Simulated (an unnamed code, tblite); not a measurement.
CsI: GFN2-xTB, run from Python

These are simulated results from tblite 0.8.0, not measurements. The cell was built from a prototype and was relaxed with r2SCAN in plane waves (unnamed code). Not every such cell is a known phase. All runs are without spin polarisation.

The symmetry is F-43m (No. 216, cubic); conventional cell a = 8.742 Å, 83.51 Å³ an atom. Cs has 4 I at 3.79 Å; I has 4 Cs at 3.79 Å.

tblite solves periodic systems at the zone centre alone, so the script builds a cluster of 1×1×1 conventional cells (8 atoms), which folds in a coarse mesh of k points.

Input script:

```python
import json
from ase import Atoms
from ase.build import make_supercell
from ase.units import Bohr, GPa, Hartree
from tblite.interface import Calculator

atoms = Atoms(['Cs', 'I'],
              cell=[[0.0, 4.37102491, 4.37102491], [4.37102491, 0.0, 4.37102491], [4.37102491, 4.37102491, 0.0]],
              scaled_positions=[[0.0, 0.0, 0.0], [0.25, 0.25, 0.25]],
              pbc=True)
cluster = make_supercell(atoms, [[-1, 1, 1], [-1, -1, 1], [1, -1, 1]])
calc = Calculator('GFN2-xTB', cluster.numbers, cluster.positions / Bohr, lattice=cluster.cell[:] / Bohr, periodic=cluster.pbc)
calc.set('temperature', 0.02 / Hartree)
calc.set('max-iter', 150)
res = calc.singlepoint()
levels = res.get('orbital-energies') * Hartree
nv = round(res.get('orbital-occupations').sum() / 2)
cells = len(cluster) // len(atoms)
out = {'energy_per_cell': res.get('energy') * Hartree / cells, 'homo': levels[nv - 1], 'lumo': levels[nv],
       'stress': (-res.get('virial') * Hartree / cluster.get_volume() / GPa).tolist(), 'charges': res.get('charges')[:len(atoms)].tolist(), 'electrons': 2 * nv / cells}
json.dump(out, open('results.json', 'w'))
for key, value in out.items():
    print(key, value)
```

Command: `python run.py`.

Output:

```
------------------------------------------------------------
  cycle        total energy    energy error   density error
------------------------------------------------------------
      1     -16.24806342526  -1.6253706E+01   2.7918559E-01
      2     -16.44002042408  -1.9195700E-01   1.3542465E-01
      3     -16.49175034941  -5.1729925E-02   5.6425779E-02
      4     -16.45225272934   3.9497620E-02   1.0398325E-01
      5     -16.52243128753  -7.0178558E-02   6.7321109E-04
      6     -16.52234756558   8.3721945E-05   3.1920651E-03
      7     -16.52241880407  -7.1238489E-05   1.2868327E-03
      8     -16.52243266723  -1.3863158E-05   9.5852074E-05
      9     -16.52243274445  -7.7222872E-08   1.5377145E-06
------------------------------------------------------------

energy_per_cell -112.3995738677307
homo -10.942556166827604
lumo -5.754763901479821
stress [[0.5176515137544793, -1.2253414828474642e-06, 1.225341486135996e-06], [-1.2253414828526779e-06, 0.5176515137544845, 1.225341477979701e-06], [1.225341486146722e-06, 1.2253414780506026e-06, 0.5176515137544737]]
charges [0.5553516168687531, -0.5553514859494194]
electrons 8.0
```

The cycle table is in hartree for the whole cluster, and the lines after it are in eV (the energy for one cell). The printed stress is in GPa and positive in compression, and the pressure is its mean diagonal.

GFN2-xTB gives a gap of 5.19 eV. On the same cell, plane-wave PBE (unnamed code, 6×6×6 k points and the special points) gives a gap of 3.72 eV and r2SCAN a gap of 4.29 eV; on shared hosts these took about 4.8 and 11 core-seconds on the 2-atom cell. Spin-orbit coupling, left out in all these runs, can cut or reorder the gap by tenths of an eV, up to about 1 eV with Pb or Bi. xTB was fitted to molecules, so gaps, charges and pressures of solids can be far off, and the gap also depends on the size of the cluster.

The same script was run on cells scaled at fixed shape and fractional coordinates:

```tsv
volume (Å³/atom)	energy (meV/atom)	pressure (GPa, positive in compression)	gap (eV)
73.49	45.0	0.95	6.29
78.50	19.2	0.72	5.70
83.51	0.0	0.52	5.19
88.52	-13.3	0.34	4.75
93.53	-21.6	0.17	4.37
```

The minimum lies beyond the largest of these volumes.

xTB was fitted mostly to molecules, and a small cluster samples few k points, so gaps, pressures and kinks along a curve can be far from a solid's.

No spin-orbit coupling is included; it can move band edges with weight on the heavy atoms by tenths of an eV.
